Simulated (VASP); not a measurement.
# SnTe (Fm-3m) in VASP: single point with PBE

Aim: the single point of SnTe with PBE.

All numbers are computed with VASP 6.6.1; they aren't measurements. Logs are shortened: lines on timing, memory, paths and dates and some standing lists are left out, and cuts for length are marked.

**Measured values to compare with.**

From a printed reference work, textbook, for a bulk crystal of SnTe at 300 K: band gap 0.18 eV (direct).

The results are compared with them further down.

## 1. The cell of the first run

Symmetry: Fm-3m, No. 225, cubic system. Conventional cell: a = 6.411 Å, b = 6.411 Å, c = 6.411 Å, α = 90.00°, β = 90.00°, γ = 90.00°. Sn (site symmetry m-3m) has 6 Te at 3.21 Å within 4.2 Å. Within 4.2 Å of Te (site symmetry m-3m) lie 6 Sn at 3.21 Å.

## 2. Single point, PBE

Input file INCAR:

```
  PREC = Accurate
  ENCUT = 500
  EDIFF = 1E-6
  ISMEAR = 0
  SIGMA = 0.01
  LREAL = False
  LASPH = True
  NELM = 120
  ALGO = Normal
  ISIF = 2
  LWAVE = False
  LCHARG = False
  GGA = PE
  NBANDS = 17
  GGA_COMPAT = False
```

Input file KPOINTS:

```
Automatic mesh
0
Gamma
  10 10 10
```

Input file POSCAR:

```
SnTe
1.0
    0.0000000000      3.2054462623      3.2054462623
    3.2054462623      0.0000000000      3.2054462623
    3.2054462623      3.2054462623      0.0000000000
Sn Te
1 1
Direct
    0.0000000000      0.0000000000      0.0000000000
    0.5000000000      0.5000000000      0.5000000000
```

Potentials or basis: VASP PAW PBE potentials, release 64 (Sn_d, Te).

Launch:

```
> cat potpaw_PBE.64/Sn_d/POTCAR potpaw_PBE.64/Te/POTCAR > POTCAR
> mpirun -np 1 vasp_std > vasp.out
```

OUTCAR:

```text
PREC = Accurate
   ENCUT = 500
   EDIFF = 1E-6
   ISMEAR = 0
   LREAL = False
   LASPH = True
   NELM = 120
   ISIF = 2
   GGA = PE

 ion  position               nearest neighbor table
   1  0.000  0.000  0.000-   2 3.21   2 3.21   2 3.21   2 3.21   2 3.21   2 3.21
   2  0.500  0.500  0.500-   1 3.21   1 3.21   1 3.21   1 3.21   1 3.21   1 3.21

  LATTYP: Found a face centered cubic cell.
 ALAT       =     6.4108925246

  Lattice vectors:

 A1 = (   0.0000000000,   3.2054462623,   3.2054462623)
 A2 = (   3.2054462623,   0.0000000000,   3.2054462623)
 A3 = (   3.2054462623,   3.2054462623,   0.0000000000)

Analysis of symmetry for initial positions (statically):
=====================================================================
 Subroutine PRICEL returns:
 Original cell was already a primitive cell.

 Routine SETGRP: Setting up the symmetry group for a
 face centered cubic supercell.

 Subroutine GETGRP returns: Found 48 space group operations
 (whereof 48 operations were pure point group operations)
 out of a pool of 48 trial point group operations.

The static configuration has the point symmetry O_h .

Analysis of symmetry for dynamics (positions and initial velocities):
=====================================================================
 Subroutine PRICEL returns:
 Original cell was already a primitive cell.

 Routine SETGRP: Setting up the symmetry group for a
 face centered cubic supercell.

 Subroutine GETGRP returns: Found 48 space group operations
 (whereof 48 operations were pure point group operations)
 out of a pool of 48 trial point group operations.

The dynamic configuration has the point symmetry O_h .

 Subroutine INISYM returns: Found 48 space group operations
 (whereof 48 operations are pure point group operations),
 and found     1 'primitive' translations

----------------------------------------------------------------------------------------

                                     Primitive cell

  volume of cell :      65.8712

  direct lattice vectors                    reciprocal lattice vectors
     0.000000000  3.205446262  3.205446262    -0.155984521  0.155984521  0.155984521
     3.205446262  0.000000000  3.205446262     0.155984521 -0.155984521  0.155984521
     3.205446262  3.205446262  0.000000000     0.155984521  0.155984521 -0.155984521

  length of vectors
     4.533185578  4.533185578  4.533185578     0.270173116  0.270173116  0.270173116

  position of ions in fractional coordinates (direct lattice)
     0.000000000  0.000000000  0.000000000
     0.500000000  0.500000000  0.500000000

  ion indices of the primitive-cell ions
   primitive index   ion index
                 1           1
                 2           2

----------------------------------------------------------------------------------------

 KPOINTS: Automatic mesh

Automatic generation of k-mesh.
 Grid dimensions read from file:
 generate k-points for:   10   10   10

 Generating k-lattice:

  Cartesian coordinates                     Fractional coordinates (reciprocal lattice)
    -0.015598452  0.015598452  0.015598452     0.100000000  0.000000000  0.000000000
     0.015598452 -0.015598452  0.015598452     0.000000000  0.100000000  0.000000000
     0.015598452  0.015598452 -0.015598452     0.000000000  0.000000000  0.100000000

  Length of vectors
     0.027017312  0.027017312  0.027017312

  Shift w.r.t. Gamma in fractional coordinates (k-lattice)
     0.000000000  0.000000000  0.000000000

 Subroutine IBZKPT returns following result:
 ===========================================

 Found     47 irreducible k-points:

 Following reciprocal coordinates:
            Coordinates               Weight
  0.000000  0.000000  0.000000      1.000000
  0.100000  0.000000  0.000000      8.000000
  0.200000  0.000000  0.000000      8.000000
  0.300000  0.000000  0.000000      8.000000
  0.400000  0.000000  0.000000      8.000000
  0.500000  0.000000  0.000000      4.000000
[... 16 lines left out ...]
  0.300000  0.300000  0.000000      6.000000
  0.400000  0.300000  0.000000     24.000000
 [... further k-points ...]
   k-points           NKPTS =     47   k-points in BZ     NKDIM =     47   number of bands    NBANDS=     17
   number of dos      NEDOS =    301   number of ions     NIONS =      2
   total plane-waves  NPLWV =  46656
   dimension x,y,z NGX =    36 NGY =   36 NGZ =   36
   dimension x,y,z NGXF=    72 NGYF=   72 NGZF=   72
   ions per type =               1   1
   NGX,Y,Z   is equivalent  to a cutoff of  13.20, 13.20, 13.20 a.u.
   NGXF,Y,Z  is equivalent  to a cutoff of  26.40, 26.40, 26.40 a.u.
 SYSTEM =  unknown system
   PREC   = accura    normal or accurate (medium, high low for compatibility)
   ISTART =      0    job   : 0-new  1-cont  2-samecut
   ICHARG =      2    charge: 1-file 2-atom 10-const
   ISPIN  =      1    spin polarized calculation?
   LNONCOLLINEAR =      F non collinear calculations
   LSORBIT =      F    spin-orbit coupling
   LASPH  =      T    aspherical Exc in radial PAW
   ENCUT  =  500.0 eV  36.75 Ry    6.06 a.u.   8.27  8.27  8.27*2*pi/ulx,y,z
   NELM   =    120;   NELMIN=  2; NELMDL= -5     # of ELM steps
   EDIFF  = 0.1E-05   stopping-criterion for ELM
   LREAL  =      F    real-space projection
   EDIFFG = 0.1E-04   stopping-criterion for IOM
   NSW    =      0    number of steps for IOM
   IBRION =     -1    ionic relax: 0-MD 1-quasi-New 2-CG
   NFREE  =      0    steps in history (QN), initial steepest desc. (CG)
   ISIF   =      2    stress and relaxation
   ISYM   =      2    0-nonsym 1-usesym 2-fastsym
   POTIM  = 0.5000    time-step for ionic-motion
   TEBEG  =    0.0;   TEEND  =   0.0 temperature during run
   PSTRESS=    0.0 pullay stress
   NELECT =      20.0000    total number of electrons
   NUPDOWN=      -1.0000    fix difference up-down
   EMIN   =  10.00;   EMAX   =-10.00  energy-range for DOS
   EFERMI =   0.00;   METHOD = LEGACY
   ISMEAR =     0;   SIGMA  =   0.01  broadening in eV -4-tet -1-fermi 0-gaus
   EFERMI_NEDOS =   21; number of points for ismear=-14 and -15
   IALGO  =     38    algorithm
   IMIX   =      4    mixing-type and parameters
     AMIX     =   0.40;   BMIX     =  1.00
     AMIX_MAG =   1.60;   BMIX_MAG =  1.00
  volume/ion in A,a.u.               =      32.94       222.26
  Fermi-wavevector in a.u.,A,eV,Ry     =   1.100322  2.079306 16.472679  1.210708
  Thomas-Fermi vector in A             =   2.236731
   LORBIT       =      0    0 simple, 1 ext, 2 COOP (PROOUT), +10 PAW based schemes
   GGA     = PE    functional components
   LHFCALC =     F    Hartree Fock is set to
   AEXX    =    0.0000 exact exchange contribution
   IVDW    =     0    specifies the selected vdW correction
   LEPSILON=     F    determine dielectric tensor
   LRPA    =     F    only Hartree local field effects (RPA)
 non-spin polarized calculation
 Gauss-broadening in eV      SIGMA  =   0.01
  energy-cutoff  :      500.00
  volume of cell :       65.87
 maximum number of plane-waves:      1695
 NGX is ok and might be reduce to    36

 number of electron      20.0000005 magnetization

 Free energy of the ion-electron system (eV)
  ---------------------------------------------------
  ext. energy  EPLUGINS =         0.00000000
  ---------------------------------------------------
  free energy    TOTEN  =        -7.56495441 eV

  energy without entropy =       -7.56495437  energy(sigma->0) =       -7.56495439

 E-fermi :   6.3463     XC(G=0):  -9.2637

 val. band max:        6.3198920432   @ k =   0.5000   0.0000   0.0000
 cond. band min:       6.3726680333   @ k =   0.5000   0.0000   0.0000
 fundamental gap:      0.0527759902
 Fermi energy:         6.3462799591

 k-point     1 :       0.0000    0.0000    0.0000
  band No.  band energies     occupation
      1     -15.5592      2.00000
      2     -15.5592      2.00000
      3     -15.5563      2.00000
      4     -15.5563      2.00000
      5     -15.5563      2.00000
      6      -6.1040      2.00000
[... 9 lines left out ...]
     16      11.1710      0.00000
     17      13.1498      0.00000

 k-point     2 :       0.1000    0.0000    0.0000
  band No.  band energies     occupation
      1     -15.5595      2.00000
      2     -15.5595      2.00000
      3     -15.5561      2.00000
      4     -15.5558      2.00000
      5     -15.5558      2.00000
      6      -6.0260      2.00000
[... 9 lines left out ...]
     16      11.3701      0.00000
     17      13.7552      0.00000

 k-point     3 :       0.2000    0.0000    0.0000
  band No.  band energies     occupation
      1     -15.5605      2.00000
      2     -15.5605      2.00000
      3     -15.5558      2.00000
      4     -15.5544      2.00000
      5     -15.5544      2.00000
      6      -5.8013      2.00000
[... 9 lines left out ...]
     16      11.9289      0.00000
     17      15.1252      0.00000

 k-point     4 :       0.3000    0.0000    0.0000
  band No.  band energies     occupation
      1     -15.5618      2.00000
      2     -15.5618      2.00000
      3     -15.5553      2.00000
      4     -15.5526      2.00000
      5     -15.5526      2.00000
      6      -5.4665      2.00000
[... 9 lines left out ...]
     16      12.8108      0.00000
     17      16.7678      0.00000
[... 343 lines left out ...]
      1     -15.5620      2.00000
      2     -15.5617      2.00000
      3     -15.5549      2.00000
      4     -15.5532      2.00000
      5     -15.5519      2.00000
      6      -5.3598      2.00000
[... 9 lines left out ...]
     16      14.3017      0.00000
     17      14.7449      0.00000

 k-point    23 :       0.3000    0.3000    0.0000
  band No.  band energies     occupation
      1     -15.5673      2.00000
      2     -15.5582      2.00000
      3     -15.5568      2.00000
      4     -15.5507      2.00000
      5     -15.5507      2.00000
      6      -5.2803      2.00000
[... 9 lines left out ...]
     16      14.8280      0.00000
     17      14.8350      0.00000

 k-point    24 :       0.4000    0.3000    0.0000
  band No.  band energies     occupation
      1     -15.5687      2.00000
      2     -15.5581      2.00000
      3     -15.5569      2.00000
      4     -15.5498      2.00000
      5     -15.5495      2.00000
      6      -5.0313      2.00000
[... 9 lines left out ...]
     16      15.4042      0.00000
     17      15.8563      0.00000

 [... further k-points ...]

------------------------ aborting loop because EDIFF is reached ----------------------------------------

  FORCE on cell =-STRESS in cart. coord.  units (eV):
  Direction    XX          YY          ZZ          XY          YZ          ZX
  --------------------------------------------------------------------------------------
  -------------------------------------------------------------------------------------
  Total       -0.0247905     -0.0247905     -0.0247905     -0.0000000      0.0000000     -0.0000000
  in kB       -0.6029776     -0.6029776     -0.6029776     -0.0000000      0.0000000     -0.0000000
  external PRESSURE =      -0.6029776 kB  Pullay stress =       0.0000000 kB

 VOLUME and BASIS-vectors are now :
 -----------------------------------------------------------------------------
  energy-cutoff  :      500.00
  volume of cell :       65.87
      direct lattice vectors                 reciprocal lattice vectors
     0.000000000  3.205446262  3.205446262    -0.155984521  0.155984521  0.155984521
     3.205446262  0.000000000  3.205446262     0.155984521 -0.155984521  0.155984521
     3.205446262  3.205446262  0.000000000     0.155984521  0.155984521 -0.155984521

 POSITION                                       TOTAL-FORCE (eV/Angst)
 -----------------------------------------------------------------------------------
      0.00000      0.00000      0.00000        -0.000000      0.000000     -0.000000
      3.20545      3.20545      3.20545         0.000000      0.000000      0.000000
 -----------------------------------------------------------------------------------
    total drift:                               -0.000000      0.000000      0.000000

  FREE ENERGIE OF THE ION-ELECTRON SYSTEM (eV)
  ---------------------------------------------------
  free  energy   TOTEN  =        -7.5649544131 eV

  energy  without entropy=       -7.5649543704  energy(sigma->0) =       -7.56495439
```

It took 41 s on 1 thread of Intel Xeon (Emerald Rapids), shared host; peak memory 0.23 GiB.

What came out:

* Free energy: -7.5650 eV
* Pressure: -0.1 GPa
* Band gap on the k mesh: 0.05 eV

Caveat: semilocal functionals underestimate gaps, and a narrow one can read as zero; spin-orbit coupling is left out, which moves the levels of the heavy elements.

## 3. How close it comes

Step 2. Measured gap of SnTe: 0.18 eV (direct; 300 K; a printed reference work, textbook). This calculation gives 0.05 eV (-0.13 eV). Spin-orbit coupling on Sn, Te is left out. The value is that of PBE on a finite k mesh, which can miss the band edges, without temperature or zero-point motion. Semilocal functionals fall short of measured gaps as a rule.
